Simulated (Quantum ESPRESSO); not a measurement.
# SiC (P6_3mc): a volume series of phonon spectra, part 3 of 10

Which modes of SiC drive its thermal expansion?

Quantum ESPRESSO 7.5; DFT PBE, scalar-relativistic, plane waves, GBRV ultrasoft pseudopotentials.

So far. Step 2 (A first coarse run): The start is under 3.4 GPa at this level and looks like an insulator or semiconductor on this mesh. Step 3 (Finding the static equilibrium): After the last step pw.x solved the final cell once more on a basis chosen for it, which moves the energy without moving the atoms.

## Step 4: Ground state at this cell

A tight ground state at this cell gives the energy of this member; its pressure is the stress at this cutoff, which can carry an offset from the finite basis.

File scf.in:

```
&CONTROL
  calculation = 'scf'
  prefix      = 'x'
  outdir      = './tmp'
  pseudo_dir  = './pseudo'
  tprnfor     = .true.
  tstress     = .true.
/
&SYSTEM
  ibrav       = 0
  nat         = 4
  ntyp        = 2
  ecutwfc     = 45.0
  ecutrho     = 270.0
  occupations = 'fixed'
  nbnd        = 10
/
&ELECTRONS
  conv_thr         = 1.0d-12
  mixing_beta      = 0.7
  electron_maxstep = 100
/
ATOMIC_SPECIES
 Si     28.0850  Si.upf
 C      12.0110  C.upf
CELL_PARAMETERS angstrom
     3.090798862    0.000000000    0.000000000
    -1.545399431    2.676710332    0.000000000
     0.000000000    0.000000000    5.072371834
ATOMIC_POSITIONS crystal
 Si     0.333333333   0.666666667   0.004583523
 Si     0.666666667   0.333333333   0.504583523
 C      0.333333333   0.666666667   0.380416477
 C      0.666666667   0.333333333   0.880416477
K_POINTS automatic
 12 12 6 0 0 0
```

Launch:

```
> OMP_NUM_THREADS=1 mpirun -n 8 pw.x -nk 8 -in scf.in > scf.out
```

The log of the run:

```text
[banner, memory and clock lines left out]
Program PWSCF v.7.5

     Message from routine setup:
     using ibrav=0 with symmetry is DISCOURAGED, use correct ibrav instead

     G-vector sticks info

     bravais-lattice index     =            0
     lattice parameter (alat)  =       5.8408  a.u.
     unit-cell volume          =     283.1912 (a.u.)^3
     number of atoms/cell      =            4
     number of atomic types    =            2
     number of electrons       =        16.00
     number of Kohn-Sham states=           10
     kinetic-energy cutoff     =      45.0000  Ry
     charge density cutoff     =     270.0000  Ry
     scf convergence threshold =      1.0E-12
     mixing beta               =       0.7000
     number of iterations used =            8  plain     mixing
     Exchange-correlation= SLA  PW   PBE  PBE
                           (   1   4   3   4   0   0   0)

     celldm(1)=   5.840763  celldm(2)=   0.000000  celldm(3)=   0.000000
     celldm(4)=   0.000000  celldm(5)=   0.000000  celldm(6)=   0.000000

     crystal axes: (cart. coord. in units of alat)
               a(1) = (   1.000000   0.000000   0.000000 )
               a(2) = (  -0.500000   0.866025   0.000000 )
               a(3) = (   0.000000   0.000000   1.641120 )

     reciprocal axes: (cart. coord. in units 2 pi/alat)
               b(1) = (  1.000000  0.577350 -0.000000 )
               b(2) = (  0.000000  1.154701  0.000000 )
               b(3) = (  0.000000 -0.000000  0.609340 )

     PseudoPot. # 1 for Si read from file:
     ./pseudo/Si.upf
     Pseudo is Ultrasoft + core correction, Zval =  4.0
     Using radial grid of  899 points,  6 beta functions with:
                l(1) =   0
                l(2) =   0
                l(3) =   1
                l(4) =   1
                l(5) =   2
                l(6) =   2
     Q(r) pseudized with  8 coefficients,  rinner =    0.900   0.900   0.900
                                                       0.900   0.900

     PseudoPot. # 2 for C  read from file:
     ./pseudo/C.upf
     Pseudo is Ultrasoft + core correction, Zval =  4.0
     Using radial grid of  721 points,  4 beta functions with:
                l(1) =   0
                l(2) =   0
                l(3) =   1
                l(4) =   1
     Q(r) pseudized with  8 coefficients,  rinner =    1.100   1.100   1.100

     atomic species   valence    mass     pseudopotential
     Si                4.00    28.08500     Si( 1.00)
     C                 4.00    12.01100     C ( 1.00)

     12 Sym. Ops. (no inversion) found ( 6 have fractional translation)

   Cartesian axes

     site n.     atom                  positions (alat units)
         1        Si     tau(   1) = (  -0.0000000   0.5773503   0.0075221  )
         2        Si     tau(   2) = (   0.5000000   0.2886751   0.8280821  )
         3        C      tau(   3) = (  -0.0000000   0.5773503   0.6243091  )
         4        C      tau(   4) = (   0.5000000   0.2886751   1.4448691  )

     number of k points=    76
                       cart. coord. in units 2pi/alat
        k(    1) = (   0.0000000   0.0000000   0.0000000), wk =   0.0023148
        k(    2) = (   0.0000000   0.0000000   0.1015567), wk =   0.0046296
        k(    3) = (   0.0000000   0.0000000   0.2031133), wk =   0.0046296
        k(    4) = (   0.0000000   0.0000000  -0.3046700), wk =   0.0023148
        k(    5) = (   0.0000000   0.0962250   0.0000000), wk =   0.0138889
        k(    6) = (   0.0000000   0.0962250   0.1015567), wk =   0.0277778
        k(    7) = (   0.0000000   0.0962250   0.2031133), wk =   0.0277778
        k(    8) = (   0.0000000   0.0962250  -0.3046700), wk =   0.0138889
        k(    9) = (   0.0000000   0.1924501   0.0000000), wk =   0.0138889
        k(   10) = (   0.0000000   0.1924501   0.1015567), wk =   0.0277778
        k(   11) = (   0.0000000   0.1924501   0.2031133), wk =   0.0277778
        k(   12) = (   0.0000000   0.1924501  -0.3046700), wk =   0.0138889
        k(   13) = (   0.0000000   0.2886751   0.0000000), wk =   0.0138889
        k(   14) = (   0.0000000   0.2886751   0.1015567), wk =   0.0277778
        k(   15) = (   0.0000000   0.2886751   0.2031133), wk =   0.0277778
        k(   16) = (   0.0000000   0.2886751  -0.3046700), wk =   0.0138889
[...]
k(   69) = (   0.2500000   0.5292377   0.0000000), wk =   0.0277778
        k(   70) = (   0.2500000   0.5292377   0.1015567), wk =   0.0555556
        k(   71) = (   0.2500000   0.5292377   0.2031133), wk =   0.0555556
        k(   72) = (   0.2500000   0.5292377  -0.3046700), wk =   0.0277778
        k(   73) = (   0.3333333   0.5773503   0.0000000), wk =   0.0046296
        k(   74) = (   0.3333333   0.5773503   0.1015567), wk =   0.0092593
        k(   75) = (   0.3333333   0.5773503   0.2031133), wk =   0.0092593
        k(   76) = (   0.3333333   0.5773503  -0.3046700), wk =   0.0046296

     Dense  grid:    21327 G-vectors     FFT dimensions: (  32,  32,  54)

     Smooth grid:    11585 G-vectors     FFT dimensions: (  25,  25,  48)

     Initial potential from superposition of free atoms

     starting charge      15.9986, renormalised to      16.0000
     Starting wfcs are   16 randomized atomic wfcs

     per-process dynamical memory:    21.1 Mb

     Self-consistent Calculation

     iteration #  1     ecut=    45.00 Ry     beta= 0.70
     Davidson diagonalization with overlap
     ethr =  1.00E-02,  avg # of iterations =  2.8

     total energy              =     -41.93400807 Ry
     estimated scf accuracy    <       0.85239025 Ry

     iteration #  2     ecut=    45.00 Ry     beta= 0.70
     Davidson diagonalization with overlap
     ethr =  5.33E-03,  avg # of iterations =  2.1

     total energy              =     -42.19698079 Ry
     estimated scf accuracy    <       0.27052135 Ry

     iteration #  3     ecut=    45.00 Ry     beta= 0.70
     Davidson diagonalization with overlap
     ethr =  1.69E-03,  avg # of iterations =  2.1

     total energy              =     -42.23148692 Ry
     estimated scf accuracy    <       0.00532393 Ry

     iteration #  4     ecut=    45.00 Ry     beta= 0.70
     Davidson diagonalization with overlap
     ethr =  3.33E-05,  avg # of iterations =  5.9

     total energy              =     -42.23356868 Ry
     estimated scf accuracy    <       0.00319396 Ry

     iteration #  5     ecut=    45.00 Ry     beta= 0.70
     Davidson diagonalization with overlap
     ethr =  2.00E-05,  avg # of iterations =  2.1

     total energy              =     -42.23406797 Ry
     estimated scf accuracy    <       0.00002302 Ry

[...]
Davidson diagonalization with overlap
     ethr =  7.09E-11,  avg # of iterations =  2.7

     total energy              =     -42.23409666 Ry
     estimated scf accuracy    <          3.1E-09 Ry

     iteration # 10     ecut=    45.00 Ry     beta= 0.70
     Davidson diagonalization with overlap
     ethr =  1.96E-11,  avg # of iterations =  2.0

     total energy              =     -42.23409667 Ry
     estimated scf accuracy    <          8.9E-12 Ry

     iteration # 11     ecut=    45.00 Ry     beta= 0.70
     Davidson diagonalization with overlap
     ethr =  1.00E-13,  avg # of iterations =  5.1

     total energy              =     -42.23409667 Ry
     estimated scf accuracy    <          1.9E-11 Ry

     iteration # 12     ecut=    45.00 Ry     beta= 0.70
     Davidson diagonalization with overlap
     ethr =  1.00E-13,  avg # of iterations =  2.0

     End of self-consistent calculation

          k = 0.0000 0.0000 0.0000 (  1449 PWs)   bands (ev):

    -6.0166  -2.5016   0.8158   8.1178   8.1178   9.3189   9.4284   9.4284
    14.1201  15.4954

          k = 0.0000 0.0000 0.1016 (  1449 PWs)   bands (ev):

    -5.8824  -3.0335   1.5661   8.1933   8.1933   8.5850   9.3258   9.3258
    14.2455  16.0394

          k = 0.0000 0.0000 0.2031 (  1460 PWs)   bands (ev):

    -5.4839  -3.9769   3.1502   6.9375   8.4070   8.4070   9.0581   9.0581
    14.6157  15.9562

          k = 0.0000 0.0000-0.3047 (  1472 PWs)   bands (ev):

    -4.8357  -4.8357   5.0214   5.0214   8.7191   8.7191   8.7191   8.7191
    15.2078  15.2078

          k = 0.0000 0.0962 0.0000 (  1445 PWs)   bands (ev):

    -5.8975  -2.3998   0.9250   7.4383   7.9100   8.9656   9.2411   9.3610
    14.5335  15.5288

          k = 0.0000 0.0962 0.1016 (  1448 PWs)   bands (ev):

    -5.7636  -2.9267   1.6657   7.5281   7.9907   8.4005   9.0214   9.2422
    14.6288  15.5422

          k = 0.0000 0.0962 0.2031 (  1447 PWs)   bands (ev):

    -5.3662  -3.8646   3.2280   6.8955   7.7935   8.2208   8.6328   8.9377
    14.9271  15.6941

          k = 0.0000 0.0962-0.3047 (  1458 PWs)   bands (ev):

    -4.7200  -4.7200   5.0591   5.0591   8.1848   8.1848   8.5610   8.5610
    15.4121  15.4121

          k = 0.0000 0.1925 0.0000 (  1433 PWs)   bands (ev):

    -5.5432  -2.1033   1.2430   5.9640   7.4389   7.8537   8.9589   9.1402
    14.2395  16.0774

          k = 0.0000 0.1925 0.1016 (  1434 PWs)   bands (ev):

    -5.4105  -2.6135   1.9473   6.0851   7.4694   7.5287   8.7052   8.9908
    14.1760  15.8607

          k = 0.0000 0.1925 0.2031 (  1444 PWs)   bands (ev):

    -5.0165  -3.5327   3.4172   6.3748   6.5729   7.7868   7.9355   8.6187
    14.2660  15.4882

          k = 0.0000 0.1925-0.3047 (  1452 PWs)   bands (ev):

    -4.3769  -4.3769   5.0508   5.0508   7.0875   7.0875   8.1755   8.1755
    14.7511  14.7511

          k = 0.0000 0.2887 0.0000 (  1441 PWs)   bands (ev):

    -4.9651  -1.6490   1.7205   4.3636   6.4762   6.9269   8.4185   8.8234
    13.4380  15.2492

          k = 0.0000 0.2887 0.1016 (  1440 PWs)   bands (ev):

    -4.8345  -2.1225   2.3069   4.5669   6.0913   7.0235   8.3850   8.6486
    13.3744  14.9001

          k = 0.0000 0.2887 0.2031 (  1442 PWs)   bands (ev):

    -4.4474  -3.0009   3.4100   5.1460   5.4198   7.3026   7.7639   8.2225
    13.3751  14.6466

          k = 0.0000 0.2887-0.3047 (  1440 PWs)   bands (ev):

    -3.8212  -3.8212   4.3995   4.3995   6.5063   6.5063   7.7280   7.7280
[...]
k = 0.0000 0.3849 0.0000 (  1451 PWs)   bands (ev):

[...]
k = 0.0000 0.3849 0.1016 (  1447 PWs)   bands (ev):

[...]
k = 0.0000 0.3849 0.2031 (  1442 PWs)   bands (ev):

[...]
k = 0.0000 0.3849-0.3047 (  1442 PWs)   bands (ev):

[...]
k = 0.0000 0.4811 0.0000 (  1436 PWs)   bands (ev):

[...]
k = 0.0000 0.4811-0.3047 (  1446 PWs)   bands (ev):

[...]
k = 0.0000-0.5774 0.0000 (  1440 PWs)   bands (ev):

[...]
k = 0.0000-0.5774 0.1016 (  1436 PWs)   bands (ev):

[...]
k = 0.0000-0.5774 0.2031 (  1442 PWs)   bands (ev):

[...]
k = 0.0000-0.5774-0.3047 (  1448 PWs)   bands (ev):

[...]
k = 0.0833 0.1443-0.3047 (  1452 PWs)   bands (ev):

[...]
k = 0.0833 0.2406-0.3047 (  1446 PWs)   bands (ev):

[...]
k = 0.0833 0.3368-0.3047 (  1438 PWs)   bands (ev):

[...]
k = 0.0833 0.4330-0.3047 (  1444 PWs)   bands (ev):

[...]
k = 0.0833 0.5292-0.3047 (  1448 PWs)   bands (ev):

[...]
k = 0.1667 0.2887-0.3047 (  1440 PWs)   bands (ev):

[...]
k = 0.1667 0.3849-0.3047 (  1446 PWs)   bands (ev):

[...]
k = 0.1667 0.4811-0.3047 (  1436 PWs)   bands (ev):

[...]
k = 0.1667 0.5774-0.3047 (  1448 PWs)   bands (ev):

[...]
k = 0.2500 0.4330 0.1016 (  1440 PWs)   bands (ev):

[...]
k = 0.2500 0.4330 0.2031 (  1442 PWs)   bands (ev):

[...]
k = 0.2500 0.4330-0.3047 (  1434 PWs)   bands (ev):

[...]
k = 0.2500 0.5292 0.0000 (  1440 PWs)   bands (ev):

    -2.2502  -1.1248   2.4504   3.1730   3.8035   4.7613   6.0516   6.0835
    12.0579  16.4356

          k = 0.2500 0.5292 0.1016 (  1441 PWs)   bands (ev):

    -2.1522  -1.1314   2.0938   2.9736   3.5655   5.4329   5.7559   6.6595
    12.5731  16.2143

          k = 0.2500 0.5292 0.2031 (  1440 PWs)   bands (ev):

    -1.8800  -1.2297   1.6793   2.3026   3.7773   5.0337   6.6951   7.5211
    13.6609  14.8962

          k = 0.2500 0.5292-0.3047 (  1436 PWs)   bands (ev):

    -1.5167  -1.5167   1.7620   1.7620   4.3246   4.3246   7.6136   7.6136
    14.1788  14.1788

          k = 0.3333 0.5774 0.0000 (  1440 PWs)   bands (ev):

    -1.5791  -1.5791   2.7802   3.1827   3.1827   5.4319   5.4319   5.6469
    11.7390  17.5461

          k = 0.3333 0.5774 0.1016 (  1437 PWs)   bands (ev):

    -1.5157  -1.5157   2.6955   2.6955   2.9061   5.3168   6.0829   6.0829
    12.3121  16.8065

          k = 0.3333 0.5774 0.2031 (  1437 PWs)   bands (ev):

    -1.3722  -1.3722   2.0126   2.0126   3.2764   4.6019   7.1623   7.1623
    13.7178  15.1662

          k = 0.3333 0.5774-0.3047 (  1440 PWs)   bands (ev):

    -1.2892  -1.2892   1.7264   1.7264   3.8645   3.8645   7.7010   7.7010
    14.4387  14.4387

     highest occupied, lowest unoccupied level (ev):     9.4284   11.7390

!    total energy              =     -42.23409667 Ry
     estimated scf accuracy    <          9.8E-13 Ry

     The total energy is the sum of the following terms:
     one-electron contribution =      10.82069844 Ry
     hartree contribution      =       4.75747614 Ry
     xc contribution           =     -16.20415964 Ry
     ewald contribution        =     -41.60811161 Ry

     convergence has been achieved in  12 iterations

     Forces acting on atoms (cartesian axes, Ry/au):

     atom    1 type  1   force =     0.00000000    0.00000000   -0.00001089
     atom    2 type  1   force =     0.00000000    0.00000000   -0.00001089
     atom    3 type  2   force =     0.00000000   -0.00000000    0.00001089
     atom    4 type  2   force =     0.00000000   -0.00000000    0.00001089

     Total force =     0.000022     Total SCF correction =     0.000000

     Computing stress (Cartesian axis) and pressure

          total   stress  (Ry/bohr**3)                   (kbar)     P=        0.06
   0.00000036  -0.00000000  -0.00000000            0.05       -0.00       -0.00
  -0.00000000   0.00000036  -0.00000000           -0.00        0.05       -0.00
  -0.00000000  -0.00000000   0.00000052           -0.00       -0.00        0.08

     XML data file, charge density, pseudopotentials, collected wavefunctions
```

Run time: 4.7 s. Hardware: 8 MPI ranks of Arm Neoverse V2, shared host.

On a basis chosen for the relaxed cell the pressure is 0.0060 GPa, small enough for phonons.

[end of part 3 of 10]

[Logs are printed without paths, hosts, clocks, repeated set-up lines and the standing remarks that a program may print on its own settings, such as how far it seeks lower states.]

[Hosts, paths, dates, database ids (printed as entryN), source tags and the programs' standing remarks are cut or masked in the printed files.]

[A step with changed settings may run another functional than the one named; its input shows which.]

[Of the runs on displaced cells, only some may be shown.]
